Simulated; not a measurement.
Method: DFT PBE, scalar-relativistic, plane waves, PAW. All cells share a 420 eV cutoff and Γ-centred k meshes spaced about 0.3 Å⁻¹ or finer (0.25 for metals, 2π included). No spin polarisation.

All energies are static (0 K, no zero-point motion).

Two forms of ZrSi₇ were relaxed alike.

A.

```cif
data_structure
_symmetry_space_group_name_H-M 'P4/mmm'
_symmetry_Int_Tables_number 123
_cell_length_a 3.7798
_cell_length_b 3.7798
_cell_length_c 8.5880
_cell_angle_alpha 90.000
_cell_angle_beta 90.000
_cell_angle_gamma 90.000
_cell_volume 122.70
loop_
_atom_site_label
_atom_site_type_symbol
_atom_site_symmetry_multiplicity
_atom_site_Wyckoff_symbol
_atom_site_fract_x
_atom_site_fract_y
_atom_site_fract_z
_atom_site_occupancy
Zr1 Zr 1 a 0.00000 0.00000 0.00000 1
Si1 Si 1 c 0.50000 0.50000 0.00000 1
Si2 Si 4 i 0.00000 0.50000 0.26110 1
Si3 Si 1 b 0.00000 0.00000 0.50000 1
Si4 Si 1 d 0.50000 0.50000 0.50000 1
```

B.

```cif
data_structure
_symmetry_space_group_name_H-M 'P-6m2'
_symmetry_Int_Tables_number 187
_cell_length_a 5.4001
_cell_length_b 5.4001
_cell_length_c 4.9594
_cell_angle_alpha 90.000
_cell_angle_beta 90.000
_cell_angle_gamma 120.000
_cell_volume 125.25
loop_
_atom_site_label
_atom_site_type_symbol
_atom_site_symmetry_multiplicity
_atom_site_Wyckoff_symbol
_atom_site_fract_x
_atom_site_fract_y
_atom_site_fract_z
_atom_site_occupancy
Zr1 Zr 1 a 0.00000 0.00000 0.00000 1
Si1 Si 3 j 0.48738 0.97476 0.00000 1
Si2 Si 3 k 0.33814 0.16907 0.50000 1
Si3 Si 1 d 0.33333 0.66667 0.50000 1
```

**Question.** Which form is favoured at zero pressure, and by what margin per atom?

**Answer.** They are level within the accuracy (6 meV/atom apart, with A the lower in these runs). A has Zr and Si ordered on fcc sites, space group P4/mmm (No. 123), 15.3 Å³/atom and no gap on its mesh; B has Zr and Si ordered on hcp sites, space group P-6m2 (No. 187), 15.7 Å³/atom and no gap. Counting Si atoms around Zr (those within 1.25 times the shortest such distance or 1.15 times the sum of covalent radii, 1.27 where that leaves under three; a plus sign parts nearer from farther groups), A has Zr 4+8 and B has Zr 12. B holds Si–Si units of three or more atoms (shortest 2.50 Å); in A the shortest Si–Si distance is 2.67 Å, near bonding range too. Even the lower one lies +0.19 eV/atom against the reference forms of the elements (uncorrected), so neither is stable at this level. In A, Zr has 4 Si at 2.67 Å and 8 Si at 2.93 Å; Si on a site of symmetry 4/mmm is surrounded by 4 Zr at 2.67 Å and 8 Si at 2.93 Å; Si on a site of symmetry 2mm is surrounded by 10 Si at 2.67–2.93 Å and 2 Zr at 2.93 Å; 2 more sites not described. In B, Zr is surrounded by 6 Si at 2.70 Å and 6 Si at 2.94 Å; around Si on a site of symmetry mm2 lie 2 Si at 2.50 Å, 2 Zr at 2.70 Å and 8 Si at 2.87–2.96 Å; around Si on a second site of symmetry mm2 lie 6 Si at 2.66–2.74 Å, 2 Zr at 2.94 Å and 4 Si at 2.96 Å; 1 more site not described. Both come from trial cells of a structure search, whose lowest cell (P2_1, 16.0 Å³/atom) lies 187 meV/atom below the lower of the two.

The k mesh leaves some 4 meV/atom of noise in the energy of each metallic cell. Trial moments fell under 0.15 μB along the way in P4/mmm and P-6m2; another start might hold them. Cells relaxed within their symmetry can be saddle points. Some types were kept out of the candidates beforehand, so the set may lack a known form.

Wall times, where recorded: PBE single point (2 runs, 8 atoms), 4.2 to 9.6 s each on one thread; PBE cell relaxation (3 runs, 8 to 16 atoms), 15 to 66 s each on 1 to 4 threads. They ran on AMD EPYC 9R45 (Zen 5). Launch command of the longest: `dft run input.yaml --threads 4 --pin off --max-ram 10240MiB --backend cpu --events-out ev --progress --plain --runs-dir out`. The times give a sense of scale, and aren't a controlled comparison. The hosts were shared, so the times are rough. The program was a development build.
